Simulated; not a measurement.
Calculated gradients around a point defect for MgF2 with Pb replacing Mg

Defect: Pb replacing Mg, neutral cell, 36 atoms; a supercell of MgF2 (rutile type, P4_2/mnm) built from a COD entry, with the ions relaxed around the defect (PBE).

```cif
data_Mg11PbF24
_symmetry_space_group_name_H-M 'Pmmm'
_symmetry_Int_Tables_number 47
_cell_length_a 6.5407
_cell_length_b 6.5407
_cell_length_c 9.1560
_cell_angle_alpha 90.000
_cell_angle_beta 90.000
_cell_angle_gamma 90.000
loop_
_atom_site_label
_atom_site_type_symbol
_atom_site_symmetry_multiplicity
_atom_site_Wyckoff_symbol
_atom_site_fract_x
_atom_site_fract_y
_atom_site_fract_z
Pb Pb 1 a 0.0000 0.0000 0.0000
Mg2 Mg 2 q 0.0000 0.0000 0.3454
Mg4 Mg 1 f 0.5000 0.5000 0.0000
Mg5 Mg 2 t 0.5000 0.5000 0.3355
Mg7 Mg 2 s 0.5000 0.0000 0.1755
Mg8 Mg 1 d 0.5000 0.0000 0.5000
Mg10 Mg 2 r 0.0000 0.5000 0.1741
Mg11 Mg 1 g 0.0000 0.5000 0.5000
F13 F 2 i 0.3339 0.0000 0.0000
F14 F 4 w 0.3026 0.0000 0.3364
F16 F 2 k 0.8075 0.5000 0.0000
F17 F 4 x 0.7979 0.5000 0.3387
F19 F 4 v 0.5000 0.3040 0.1678
F20 F 2 p 0.5000 0.3006 0.5000
F22 F 4 u 0.0000 0.7851 0.2030
F23 F 2 n 0.0000 0.7997 0.5000
```

One atom of each set is listed.

Method: Kohn–Sham DFT, r2SCAN, plane waves and PAW, scalar-relativistic, 500 eV cutoff, Γ-centred 3×3×2 k-points, Fermi–Dirac smearing 0.01 eV.

Conventions: |V_zz| ≥ |V_yy| ≥ |V_xx|, η = (V_xx − V_yy)/V_zz, C_Q = eQV_zz/h.

Moments used: Q(25Mg) = 199.4 mb. A dash for C_Q marks nuclei without such a moment.

The last gradient column comes from a run on the pure host: its own cell of 6 atoms at the same lattice, r2SCAN, 7×7×11 k-points, ions relaxed with PBE. Small differences can come from the two k-meshes.

Question: What gradients do the nuclei at and around the defect feel?

Answer: The run is not spin-polarised.

```tsv
site	atoms alike	distance (Å)	to the next image (Å)	V_zz (10²¹ V/m²)	η	C_Q (MHz)	V_zz (η) in the pure host
Pb	1	0.00	6.54	-22.4	0.95	–	Mg 0.71 (0.22)
F13	2	2.18	4.36	4.48	0.14	–	-4.73 (0.31)
F22	4	2.33	5.46	4.21	0.79	–	-4.73 (0.31)
Mg2	2	3.16	5.99	0.71	0.86	3.43	0.71 (0.22)
F16	2	3.50	3.50	-3.65	0.20	–	-4.73 (0.31)
Mg10	2	3.64	3.64	-1.72	0.71	-8.28	0.71 (0.22)
Mg7	2	3.64	3.64	-1.25	0.54	-6.03	0.71 (0.22)
F14	4	3.66	5.50	-4.95	0.25	–	-4.73 (0.31)
F19	4	4.12	4.12	-4.37	0.40	–	-4.73 (0.31)
Mg4	1	4.62	4.62	-0.69	0.66	-3.32	0.71 (0.22)
F17	4	4.70	4.70	-5.24	0.42	–	-4.73 (0.31)
F23	2	4.76	4.76	4.22	0.88	–	-4.73 (0.31)
Mg8	1	5.63	5.63	0.67	0.05	3.22	0.71 (0.22)
F20	2	5.96	5.96	-4.96	0.36	–	-4.73 (0.31)
```

The nearest sites are listed, then the nearest (where missing) and the farthest of each element: 14 of 16 sites, with |V_zz| up to 0.92 on the others.

Against the pure host, among the host's own atoms, the gradient tensor moves most on F13 at 2.18 Å, by 5.01 along its most changed direction (V_zz from -4.73 to 4.48, now along another axis); on F20, the farthest listed (5.96 Å), it moves by 0.28. On F13, F22, Mg2, Mg10, Mg7, Mg4 and F23 the largest value lies along another axis than in the host, so the two V_zz can't be compared directly.

The impurity has 6 F at 2.18–2.33 Å.

The defect repeats with the cell of 36 atoms, so it feels its images. F16, Mg10, Mg7, F19, Mg4, F17 and F23 and others lie about as near to a second image as to the first, so V_zz and η there (zeros too) aren't those beside a lone defect. The relaxation keeps the site symmetry mmm of the start, so the impurity can't leave its site; a start off the site could end lower. Spin–orbit coupling is left out, which by the program's warning shifts gradients at and beside Pb by some per cent, and by up to a factor of two. The cell keeps the host's lattice, and with the defect in it the r2SCAN pressure is 7 GPa. Where η is near 1 the sign of V_zz means little.

Cost: of two timed runs behind this (inputs of 6 to 36 atoms), the shorter needed 17 s of wall time and the longer 1.9 min, on one thread of Arm Neoverse V2. Launch command: `dft run input.yaml --threads 1 --pin off --max-ram 3072MiB --backend cpu --events-out ev --progress --plain --runs-dir out`. The machines were shared, so the times are rough. The program was a development build.
